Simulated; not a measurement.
# Fe started on a Ga site in wurtzite GaN, 96 atoms, charge 0

Theory: DFT, PBEsol, PAW, plane waves.

Input file:

```yaml
crystal:
  lattice:
    - [9.548238, 0.000000, 0.000000]
    - [0.000000, 11.025355, 0.000000]
    - [0.000000, 0.000000, 10.371236]
  atoms:
    - { symbol: Ga, position: [0.163684, 0.083364, 0.247913] }
    - { symbol: Ga, position: [0.164014, 0.084772, 0.745912] }
    - { symbol: Ga, position: [0.999936, 0.332755, 0.247616] }
    - { symbol: Ga, position: [0.001565, 0.331884, 0.754226] }
    - { symbol: Ga, position: [0.501226, 0.082061, 0.251509] }
    - { symbol: Ga, position: [0.501488, 0.083784, 0.744856] }
    - { symbol: Ga, position: [0.332960, 0.333313, 0.249927] }
    - { symbol: Ga, position: [0.334573, 0.335598, 0.751960] }
    - { symbol: Ga, position: [0.169990, 0.582499, 0.251729] }
    - { symbol: Ga, position: [0.166701, 0.587976, 0.748373] }
    - { symbol: Ga, position: [0.999779, 0.828824, 0.252668] }
    - { symbol: Ga, position: [0.002818, 0.832264, 0.753089] }
    - { symbol: Ga, position: [0.832113, 0.084712, 0.247332] }
    - { symbol: Ga, position: [0.837351, 0.086055, 0.749666] }
    - { symbol: Ga, position: [0.663789, 0.334972, 0.249516] }
    - { symbol: Ga, position: [0.671460, 0.334992, 0.751197] }
    - { symbol: Ga, position: [0.500610, 0.585977, 0.246781] }
    - { symbol: Ga, position: [0.498760, 0.580755, 0.751725] }
    - { symbol: Ga, position: [0.332770, 0.832010, 0.254412] }
    - { symbol: Ga, position: [0.334208, 0.833325, 0.747285] }
    - { symbol: Ga, position: [0.831890, 0.582629, 0.249232] }
    - { symbol: Ga, position: [0.831539, 0.587741, 0.752614] }
    - { symbol: Ga, position: [0.666251, 0.832332, 0.245799] }
    - { symbol: Ga, position: [0.666381, 0.834451, 0.748079] }
    - { symbol: Ga, position: [0.996585, 0.166358, 0.500293] }
    - { symbol: Ga, position: [0.002602, 0.166478, 0.000187] }
    - { symbol: Ga, position: [0.332049, 0.169038, 0.497312] }
    - { symbol: Ga, position: [0.335563, 0.167372, 0.997963] }
    - { symbol: Ga, position: [0.169027, 0.419312, 0.500637] }
    - { symbol: Ga, position: [0.164833, 0.419903, 0.000126] }
    - { symbol: Ga, position: [0.999226, 0.666578, 0.502504] }
    - { symbol: Ga, position: [0.999978, 0.667176, 0.004442] }
    - { symbol: Ga, position: [0.662856, 0.166606, 0.500174] }
    - { symbol: Ga, position: [0.667013, 0.169515, 0.000422] }
    - { symbol: Ga, position: [0.496982, 0.419648, 0.999796] }
    - { symbol: Ga, position: [0.334690, 0.667509, 0.500002] }
    - { symbol: Ga, position: [0.334247, 0.666785, 0.999908] }
    - { symbol: Ga, position: [0.167496, 0.915930, 0.498465] }
    - { symbol: Ga, position: [0.167781, 0.915910, 0.000083] }
    - { symbol: Ga, position: [0.835980, 0.415997, 0.503596] }
    - { symbol: Ga, position: [0.831421, 0.417537, 0.001318] }
    - { symbol: Ga, position: [0.668001, 0.667967, 0.496459] }
    - { symbol: Ga, position: [0.661949, 0.667544, 0.998635] }
    - { symbol: Ga, position: [0.501239, 0.916013, 0.500031] }
    - { symbol: Ga, position: [0.497191, 0.916925, 0.000270] }
    - { symbol: Ga, position: [0.836817, 0.917332, 0.501887] }
    - { symbol: Ga, position: [0.832442, 0.916461, 0.001916] }
    - { symbol: N, position: [0.998642, 0.168774, 0.188099] }
    - { symbol: N, position: [0.000911, 0.166725, 0.684746] }
    - { symbol: N, position: [0.332338, 0.162900, 0.187166] }
    - { symbol: N, position: [0.330609, 0.163325, 0.690399] }
    - { symbol: N, position: [0.163913, 0.417786, 0.187100] }
    - { symbol: N, position: [0.170411, 0.416737, 0.686788] }
    - { symbol: N, position: [0.998331, 0.663738, 0.188775] }
    - { symbol: N, position: [0.998354, 0.666937, 0.685676] }
    - { symbol: N, position: [0.668056, 0.167172, 0.188419] }
    - { symbol: N, position: [0.668152, 0.167151, 0.682747] }
    - { symbol: N, position: [0.496642, 0.417633, 0.187545] }
    - { symbol: N, position: [0.499520, 0.415330, 0.688158] }
    - { symbol: N, position: [0.333852, 0.666465, 0.187372] }
    - { symbol: N, position: [0.332917, 0.664952, 0.685965] }
    - { symbol: N, position: [0.164161, 0.913486, 0.185672] }
    - { symbol: N, position: [0.166929, 0.915683, 0.687632] }
    - { symbol: N, position: [0.830939, 0.415304, 0.188285] }
    - { symbol: N, position: [0.835107, 0.421674, 0.683577] }
    - { symbol: N, position: [0.666130, 0.666958, 0.190429] }
    - { symbol: N, position: [0.666459, 0.669669, 0.689511] }
    - { symbol: N, position: [0.500376, 0.915476, 0.187448] }
    - { symbol: N, position: [0.498111, 0.912316, 0.686760] }
    - { symbol: N, position: [0.832751, 0.915860, 0.187227] }
    - { symbol: N, position: [0.835229, 0.915517, 0.684746] }
    - { symbol: N, position: [0.167683, 0.082492, 0.440003] }
    - { symbol: N, position: [0.165910, 0.082528, 0.939959] }
    - { symbol: N, position: [0.998641, 0.334183, 0.441739] }
    - { symbol: N, position: [0.998578, 0.332933, 0.940531] }
    - { symbol: N, position: [0.500215, 0.084127, 0.438299] }
    - { symbol: N, position: [0.499037, 0.083149, 0.939227] }
    - { symbol: N, position: [0.332365, 0.330732, 0.436025] }
    - { symbol: N, position: [0.334750, 0.331729, 0.936117] }
    - { symbol: N, position: [0.170032, 0.586340, 0.436189] }
    - { symbol: N, position: [0.162683, 0.584740, 0.936711] }
    - { symbol: N, position: [0.001088, 0.832745, 0.437710] }
    - { symbol: N, position: [0.999271, 0.835700, 0.939323] }
    - { symbol: N, position: [0.831361, 0.082761, 0.438080] }
    - { symbol: N, position: [0.830679, 0.082945, 0.937249] }
    - { symbol: N, position: [0.666272, 0.332964, 0.439700] }
    - { symbol: N, position: [0.668941, 0.331523, 0.937050] }
    - { symbol: N, position: [0.502722, 0.584598, 0.437473] }
    - { symbol: N, position: [0.498416, 0.582572, 0.935227] }
    - { symbol: N, position: [0.333053, 0.833406, 0.439912] }
    - { symbol: N, position: [0.332669, 0.834343, 0.933695] }
    - { symbol: N, position: [0.836251, 0.584706, 0.438399] }
    - { symbol: N, position: [0.837444, 0.582388, 0.933885] }
    - { symbol: N, position: [0.665308, 0.837834, 0.435452] }
    - { symbol: N, position: [0.664824, 0.833997, 0.940627] }
    - { symbol: Fe, position: [0.499621, 0.419943, 0.500873], spin: 5 }
  symmetry: { detect: false }
kpoints:
  mp_grid: { grid: [1, 1, 1], shift: [0.25, 0.25, 0.25] }
hamiltonian:
  xc: pbesol
magnetization:
  spin_polarized: true
scf:
  occupations: { method: fermi_dirac, width: 0.01 }
relax:
  f_tol: 0.03
  max_steps: 80
  escape_saddle: false
  adjacent_minimum: "off"
output:
  forces: true
  eigenvalues: true
  populations: true
```

Launch command:

```sh
dft run in.yaml --threads 32 --pin off --max-ram 171000MiB --runs-dir r --events-out ev --progress --plain --backend cuda --devices 0,
```

The program printed, less machine lines and repeats, with […] for rows cut from tables:

```
Pseudopotentials: kind: paw
Functional definition: PBEsol
  exchange = pbesol_x
  correlation = pbesol_c
Crystal: 96 atoms, lattice volume = 1091.808 Å³
Basis set: ecut = 420 eV, 21341 PW (Γ), exchange–correlation on 128×150×144 points (8 copies of the dense FFT grid, shifted against one another)
Bands: 532, of which v1, the nominal top of the filled ones, is band 434 counted from 1 (433 counted from 0)
Symmetry: 1 space group operations
k-points: 1
Non-local potential: Ga, projectors of the file, l = 0: 2, l = 1: 2, l = 2: 3, l = 3: 1
Non-local potential: N, projectors of the file, l = 0: 2, l = 1: 2, l = 2: 1
[…]
Initial density: superposition of atomic densities (chi_scale 0.1, normalization cell, long waves kept (reshape's long-wave potential 0.05 eV rms))
Starting moments: Σ|m| = 5 μB on 1 of 96 sites
Initial wavefunctions: pseudopotential atomic-orbital guess
Functional: x = pbesol(κ = 0.804, μ = 0.12345679012345678), c = pbesol(β = 0.046)
SCF iter   1: F=—  HF=-198625.452450 eV  |F-HF|=—  |Δ(HF+E_count)|=         —  Δρ=4.90e-2 (↑4.90e-2 ↓4.84e-2)  dr2=9.65e1  dr2_m=6.76e-1  M=5.000 μB ∫|m|=5.010 μB  β_m=0.30  ethr=3.10e-3  ⟨swp⟩=6.0  Hψ=3647  notcnv=0
[…]
spin=Collinear: Resta preconditioning applied to the charge; magnetization (m = ρ↑ − ρ↓) channel mixes plain (no charge-response kernel on spin).
SCF iter   2: F=—  HF=-198606.766009 eV  |F-HF|=—  |Δ(HF+E_count)|=    1.87e1  Δρ=2.94e-2 (↑2.92e-2 ↓2.94e-2)  dr2=3.00e1  dr2_m=5.49e-1  M=5.000 μB ∫|m|=5.009 μB  β_m=0.30  ethr=3.10e-3  ⟨swp⟩=2.0  Hψ=1476  notcnv=0  defer=187
[…]
Mixer restart at iter 7: flushing history
spin-set hold released at iteration 7 (site moments contracting): the magnetisation degrees of freedom join the quasi-Newton model from the next iteration; the mixer history was flushed
[…]
SCF 1 converged in 12 iterations: F = -198599.039067 eV  dr2 = 3.99e-6
[…]
relax step   1: F+E_penalty+E_count = -198599.03906652 eV  Δ(F+E_penalty+E_count) = +0.000e0 eV  max|allowed force component| = 1.624e0 eV/Å  Δτ_max = 0.0000 Å  (12 SCF iters, dr2 threshold 2.25e-5 eV, accepted)
Initial density: handed on by an earlier stage of this run
Starting moments: Σ|m| = 5 μB on 1 of 96 sites; this step starts from the density that it was given
Initial wavefunctions: those handed on with the density
[…]
spin=Collinear: Resta preconditioning applied to the charge; magnetization (m = ρ↑ − ρ↓) channel mixes plain (no charge-response kernel on spin).
[…]
SCF 2 converged in 7 iterations: F = -198599.797799 eV  dr2 = 3.49e-6
relax step   2: F+E_penalty+E_count = -198599.79779910 eV  Δ(F+E_penalty+E_count) = -7.587e-1 eV  max|allowed force component| = 8.624e-1 eV/Å  Δτ_max = 0.0525 Å  (7 SCF iters, dr2 threshold 1.00e-4 eV, accepted)
[…]
preconditioner: auto → Resta (q_TF=auto, 2.625 Å⁻¹)  ε∞=5.0  [insulator: Δε(μ)=1.200 eV  Ē_g=16.372 eV  σ=0.010 eV  W_gap=1.00  n_scr=330 (ndim 8)  ℏωp=32.9 eV  f_vac=0.007  D(μ)=0.00/eV (n_scr^D=0)  ε∞_Penn≈5.0]
spin=Collinear: Resta preconditioning applied to the charge; magnetization (m = ρ↑ − ρ↓) channel mixes plain (no charge-response kernel on spin).
[…]
SCF 3 converged in 6 iterations: F = -198600.108227 eV  dr2 = 2.23e-5
relax step   3: F+E_penalty+E_count = -198600.10822690 eV  Δ(F+E_penalty+E_count) = -3.104e-1 eV  max|allowed force component| = 2.616e-2 eV/Å  Δτ_max = 0.0365 Å  (6 SCF iters, dr2 threshold 4.65e-5 eV, accepted)
[…]
preconditioner: auto → Resta (q_TF=auto, 2.625 Å⁻¹)  ε∞=5.1  [insulator: Δε(μ)=1.203 eV  Ē_g=16.364 eV  σ=0.010 eV  W_gap=1.00  n_scr=330 (ndim 8)  ℏωp=32.9 eV  f_vac=0.007  D(μ)=0.00/eV (n_scr^D=0)  ε∞_Penn≈5.1]
spin=Collinear: Resta preconditioning applied to the charge; magnetization (m = ρ↑ − ρ↓) channel mixes plain (no charge-response kernel on spin).
[…]
SCF iter   4: F=—  HF=-198600.108234 eV  |F-HF|=—  |Δ(HF+E_count)|=   2.11e-7  Δρ=9.60e-6 (↑4.47e-6 ↓9.60e-6)  dr2=2.10e-6  dr2_m=8.69e-8  M=5.000 μB ∫|m|=5.033 μB  β_m=0.45  ethr=4.93e-10  ⟨swp⟩=2.0  Hψ=1745  notcnv=0
SCF iter   5: F=-198600.108234 eV  HF=-198600.108234 eV  |F-HF|=2.53e-9  |Δ(HF+E_count)|=   2.27e-7  Δρ=1.42e-6 (↑1.30e-6 ↓1.42e-6)  dr2=7.20e-8  dr2_m=4.54e-10  M=5.000 μB ∫|m|=5.033 μB  ethr=1.15e-11  ⟨swp⟩=3.0  Hψ=3465  notcnv=0
SCF 4 converged in 5 iterations: F = -198600.108234 eV  dr2 = 7.20e-8
relax step   4: F+E_penalty+E_count = -198600.10823377 eV  Δ(F+E_penalty+E_count) = -6.872e-6 eV  max|allowed force component| = 2.637e-2 eV/Å  Δτ_max = 0.0000 Å  (5 SCF iters, accepted)
SCF converged after 5 iterations
Magnetization: 5.0000 μB (436.0000 up, 431.0000 down)
Absolute magnetization: 5.0334 μB (∫|ρ↑−ρ↓|, with the PAW one-centre terms)
Spin contamination: 0.0100 ħ² per cell (⟨S²⟩ above its minimum at these occupations)
Per-site moments (μB) at R_I (Å): [(-4.759349568457844e-5, 0.8026232414253642), (1.1509974665891069e-5, 0.8021275605214144), (-6.104752574200229e-5, 0.8024010384574694), (1.904990745142623e-5, 0.8020855484537048), (5.161383465868656e-5, 0.8023191241580638), (0.00010712270588223948, 0.8025298373954199), (0.0048435626461769314, 0.8028007646347128), (0.004939829743307971, 0.8017648182196423), (6.5312
Free energy (F): -198600.108234 eV
Harris-Foulkes:  -198600.108234 eV  (|F-HF|=2.53e-9)
Internal energy: -198600.108234 eV  (E = F + TS)
E sigma→0 (E₀):  -198600.108234 eV
Fermi energy:    10.584812 eV
--- Per-component energies (eV) ---
  E_band       = -636.604912
  E_kinetic    = 12067.166588
  E_local      = -94496.940795  (includes V_loc(G=0)·N_el)
  E_nonlocal   = 22620.807998
  E_hartree    = 43275.948888
  E_xc         = -6175.659177
  E_vxc        = -6515.844326  (∫ρ·V_xc dr)
  E_paw        = -99030.732110  (= ΣΔE_a)
  E_vpaw       = -20863.699779  (= ΣTr[D̂ρ^β])
  E_aug_tail   = 0.003751  (compensation charges beyond the density's cutoff)
  E_ewald      = -76902.791280
  E_core_change = 42.087903  (= ΣΔE_core)
  E_smearing   = -0.000000  (= −TS)
  E_closure    = -0.000000  (closes the sum)
  Σ components = -198600.108234   (vs F -198600.108234, Δ=0.00e0)
--- Forces (eV/Å), atoms counted from 1 ---
  atom   1  Ga    -0.00079662    -0.00680257    -0.01179924
  atom   2  Ga     0.00410971    -0.00329827     0.00806714
[…]
  atom  95  N     -0.00125033     0.00319990    -0.00214515
  atom  96  Fe    -0.01957733    -0.01872324     0.00166460
  max |Σ_I F_I| component: 3.41e-4 eV/Å
--- Band table (eV) ---
  k-point 0 ↑: bands = ["-79.3867", "-45.5378", "-45.5307", "-45.5212", "-6.2205", "-5.9599", "-5.9163", "-5.8824", "-5.7173", "-5.7040", "-5.6552", "-5.6215", "-5.5706", "-5.5325", "-5.5180", "-5.4935", "-5.4756", "-5.4689", "-5.4572", "-5.4329", "-5.4269", "-5.4171", "-5.4099", "-5.3978", "-5.3831", "-5.3725", "-5.3662", "-5.3586", "-5.3543", "-5.3471", "-5.3416", "-5.3326", "-5.3317", "-5.3246" …
  k-point 0 ↓: bands = ["-75.1111", "-41.3564", "-41.3524", "-41.3503", "-6.2073", "-5.9494", "-5.9050", "-5.8672", "-5.7094", "-5.6915", "-5.6433", "-5.6114", "-5.5621", "-5.5258", "-5.5078", "-5.4879", "-5.4685", "-5.4606", "-5.4507", "-5.4277", "-5.4195", "-5.4105", "-5.4039", "-5.3896", "-5.3777", "-5.3652", "-5.3607", "-5.3546", "-5.3496", "-5.3421", "-5.3369", "-5.3271", "-5.3240", "-5.3111" …
--- Relaxed structure (4 steps of the walk, 4 accepted, 0 SCFs on fresh bases) ---
  F+E_penalty+E_count = -198600.10823377 eV   max|allowed force component| = 2.637e-2 eV/Å
  atoms:
    - { symbol: Ga, position: [0.1666010020200553, 0.08363242637212578, 0.24980889900132444] }
    - { symbol: Ga, position: [0.16644432028493203, 0.08348049176148692, 0.7495739358956199] }
    - { symbol: Ga, position: [0.9998940003851187, 0.33356375706065244, 0.2497041667481783] }
    - { symbol: Ga, position: [-8.170280871054159e-5, 0.3334001195693733, 0.7495501844363517] }
    - { symbol: Ga, position: [0.4998062887609042, 0.08355616729495081, 0.24964685515386592] }
    - { symbol: Ga, position: [0.49989990742287554, 0.08363769736619069, 0.7495713550415691] }
    - { symbol: Ga, position: [0.3331471793772655, 0.3336119441472511, 0.24946528545055272] }
    - { symbol: Ga, position: [0.3329150905591425, 0.3334565846606954, 0.749458800626449] }
    - { symbol: Ga, position: [0.16649033539557848, 0.5835854991225371, 0.24962000716769187] }
    - { symbol: Ga, position: [0.1665596897970299, 0.583535013863582, 0.7495450661108592] }
    - { symbol: Ga, position: [0.999869531284044, 0.8336410457678534, 0.24971559510638774] }
    - { symbol: Ga, position: [-0.00012990488688731198, 0.8334133383220476, 0.7497603429529259] }
    - { symbol: Ga, position: [0.8331412407384058, 0.08369750238334465, 0.2497306893075025] }
    - { symbol: Ga, position: [0.8334017419086935, 0.083478833317528, 0.7496778752997642] }
    - { symbol: Ga, position: [0.6664626870900243, 0.333688275622453, 0.24935861775003942] }
    - { symbol: Ga, position: [0.6668660365232106, 0.3333424331388504, 0.7496076434149611] }
    - { symbol: Ga, position: [0.4998646217540467, 0.5835669539070613, 0.24928200819481125] }
    - { symbol: Ga, position: [0.49991925287439964, 0.5838313972824908, 0.7495161553213078] }
    - { symbol: Ga, position: [0.3332041728730414, 0.8335717152739048, 0.24980253441897776] }
    - { symbol: Ga, position: [0.33323711799164907, 0.8336695416059109, 0.7495270202648204] }
    - { symbol: Ga, position: [0.8332105661836096, 0.5835877913156055, 0.2496039737516488] }
    - { symbol: Ga, position: [0.8331565056032901, 0.5834743876269832, 0.7496181435375524] }
    - { symbol: Ga, position: [0.6664799367267726, 0.8336256518725204, 0.2497321378975211] }
    - { symbol: Ga, position: [0.6665210488419279, 0.8336581392921201, 0.7496263153929142] }
    - { symbol: Ga, position: [0.9998853242350628, 0.16703054502808432, 0.49952877072763174] }
    - { symbol: Ga, position: [2.0359929188721733e-6, 0.1668643740212554, -0.00024054602154447357] }
    - { symbol: Ga, position: [0.3333185757406898, 0.16683509174709144, 0.4996399469371666] }
    - { symbol: Ga, position: [0.33321638972801104, 0.1668100027709063, 0.9995329284969702] }
    - { symbol: Ga, position: [0.16666647368663248, 0.4170311094829972, 0.499543043776136] }
    - { symbol: Ga, position: [0.16649076209664013, 0.41696084987196946, -0.0004774474884470828] }
    - { symbol: Ga, position: [0.9998794526362574, 0.6669109336970914, 0.4995872963077896] }
    - { symbol: Ga, position: [0.9998774241241702, 0.6669182286319216, -0.00025140520164237463] }
    - { symbol: Ga, position: [0.6664521479654449, 0.1668390963644136, 0.4997221791156391] }
    - { symbol: Ga, position: [0.666618105702538, 0.16679522910479916, -0.0003300554526585525] }
    - { symbol: Ga, position: [0.49982308389343727, 0.4169270871365458, 0.9990974892621226] }
    - { symbol: Ga, position: [0.33315314959823733, 0.666817469406465, 0.4996241258318078] }
    - { symbol: Ga, position: [0.33318145616798134, 0.6669888070837562, 0.9995618618653619] }
    - { symbol: Ga, position: [0.16636323550176527, 0.9167723151132214, 0.499740524623785] }
    - { symbol: Ga, position: [0.16656928875157734, 0.9168827245145915, -0.00028509474037552603] }
    - { symbol: Ga, position: [0.8330449980625878, 0.41697455209646506, 0.49964624109530104] }
    - { symbol: Ga, position: [0.833329730244431, 0.41691772925658727, -0.00040704288728139943] }
    - { symbol: Ga, position: [0.6667040801819316, 0.6668235496433954, 0.499626160400912] }
    - { symbol: Ga, position: [0.666584069276952, 0.666954549034156, 0.9996076011542174] }
    - { symbol: Ga, position: [0.49998884062680427, 0.9168309269620893, 0.4995172125891259] }
    - { symbol: Ga, position: [0.4998963227186622, 0.9168505830133639, -0.00031579806871328756] }
    - { symbol: Ga, position: [0.8334125846528212, 0.9169386450961255, 0.4996774728928558] }
    - { symbol: Ga, position: [0.8333273398831279, 0.9168892943902083, -0.0002568865482889132] }
    - { symbol: N, position: [0.9999831834967726, 0.16695600468769894, 0.18799334997212275] }
    - { symbol: N, position: [-1.8578467771088913e-5, 0.1668634244793222, 0.6878466728724574] }
    - { symbol: N, position: [0.33328810892832994, 0.16688650636419491, 0.18782974628379748] }
    - { symbol: N, position: [0.3331381628852365, 0.16680562899738555, 0.6879143430193211] }
    - { symbol: N, position: [0.1664968633996042, 0.4170912597964516, 0.18775947611901994] }
    - { symbol: N, position: [0.1665471097791467, 0.4168496657752413, 0.6877876493675157] }
    - { symbol: N, position: [0.9998557968994052, 0.6669421782250083, 0.18795233879611395] }
    - { symbol: N, position: [0.9998894351273058, 0.6667879884623089, 0.6878602105658914] }
    - { symbol: N, position: [0.6664361891168794, 0.16691204825667966, 0.18790915871369104] }
    - { symbol: N, position: [0.6667356398605426, 0.16678900202485225, 0.6879035062014578] }
    - { symbol: N, position: [0.49983008441434096, 0.4169190422164512, 0.1874056863143265] }
    - { symbol: N, position: [0.500029990284571, 0.4168657007493598, 0.6882998750391179] }
    - { symbol: N, position: [0.3330760452007506, 0.6669036742153319, 0.18783435984274616] }
    - { symbol: N, position: [0.3332441302871863, 0.6668993733750438, 0.6878880118103933] }
    - { symbol: N, position: [0.16661871486010602, 0.9169023152948367, 0.187957307866239] }
    - { symbol: N, position: [0.1665066072299103, 0.9167650658365853, 0.6880208957472188] }
    - { symbol: N, position: [0.8332745529416126, 0.4169983191854062, 0.18784018134684782] }
    - { symbol: N, position: [0.8333037341714258, 0.41685566507975513, 0.6878625198909077] }
    - { symbol: N, position: [0.6666782413227694, 0.6669229167646735, 0.18785486294300638] }
    - { symbol: N, position: [0.6666414226087193, 0.6669542146935209, 0.6879006832916367] }
    - { symbol: N, position: [0.4998499166276182, 0.9168245575402695, 0.1879609137948347] }
    - { symbol: N, position: [0.4999226962757345, 0.9168927332993787, 0.6878865854276528] }
    - { symbol: N, position: [0.8332374974487686, 0.9169267655786445, 0.18796632989743006] }
    - { symbol: N, position: [0.8333682404732605, 0.9168179972433641, 0.6880213166623194] }
    - { symbol: N, position: [0.1663835474759307, 0.08328514211657297, 0.43804739405744675] }
    - { symbol: N, position: [0.1664724406112368, 0.08349700947991795, 0.9379056911800434] }
    - { symbol: N, position: [0.9997280265289289, 0.33374707391613395, 0.43791435508485527] }
    - { symbol: N, position: [0.9998698573858348, 0.3335033823191841, 0.9378919704629627] }
    - { symbol: N, position: [0.4998285813629789, 0.08357394366265815, 0.43788136902681557] }
    - { symbol: N, position: [0.49983106305319985, 0.08350843632062999, 0.9379065427490197] }
    - { symbol: N, position: [0.3324651477909344, 0.3332090254695034, 0.43744339862632475] }
    - { symbol: N, position: [0.3330035182245591, 0.33346796916568955, 0.9378919067277134] }
    - { symbol: N, position: [0.1664959752319964, 0.5836163366425862, 0.4378009636588282] }
    - { symbol: N, position: [0.16642964830984744, 0.5835815738832243, 0.9377925082395429] }
    - { symbol: N, position: [-0.00018696477746600417, 0.8334317567760062, 0.4379089710969081] }
    - { symbol: N, position: [0.9998342837272913, 0.8335266236386529, 0.9380000467224333] }
    - { symbol: N, position: [0.833256255718537, 0.08347813161352687, 0.43797235373460325] }
    - { symbol: N, position: [0.8332236242286992, 0.08354396535180686, 0.9380081414498124] }
    - { symbol: N, position: [0.6670601765633457, 0.33316517088259623, 0.43749825395530206] }
    - { symbol: N, position: [0.6667098573975837, 0.33344979505374944, 0.9379626521797046] }
    - { symbol: N, position: [0.4998670729666295, 0.584291569438315, 0.4373978860596236] }
    - { symbol: N, position: [0.4998312503953689, 0.5837548510718472, 0.9379385515391214] }
    - { symbol: N, position: [0.33304166136460056, 0.8336534080186513, 0.43801987104261714] }
    - { symbol: N, position: [0.33312739351162296, 0.8335738959491585, 0.9378523658865279] }
    - { symbol: N, position: [0.8331593990038678, 0.5835448307241341, 0.4378144646731289] }
    - { symbol: N, position: [0.83321655727562, 0.5835391557415723, 0.9378882679539247] }
    - { symbol: N, position: [0.6667350231968255, 0.8337005134505164, 0.43795302857853496] }
    - { symbol: N, position: [0.6665354445592323, 0.8335955122304908, 0.9379448079640273] }
    - { symbol: Fe, position: [0.4999598355514627, 0.41704347752608634, 0.4998550686526401] }
--- Löwdin populations: 96 sites ---
  site symbol       q [e]    m [muB]
     0     Ga     12.2527    -0.0003
     1     Ga     12.2529    -0.0001
[…]
    94      N      5.7100     0.0007
    95     Fe     14.6730     3.6638
  spilling = 0.002182 (of n_electrons = 867.000000)
```

Total energies depend on the potentials used, so only differences within one code and one set of settings carry meaning.

Time: 9.7 s of wall time on one NVIDIA GB300 with 32 processor threads, on a host shared with other runs; peak host memory 2.4 GiB.
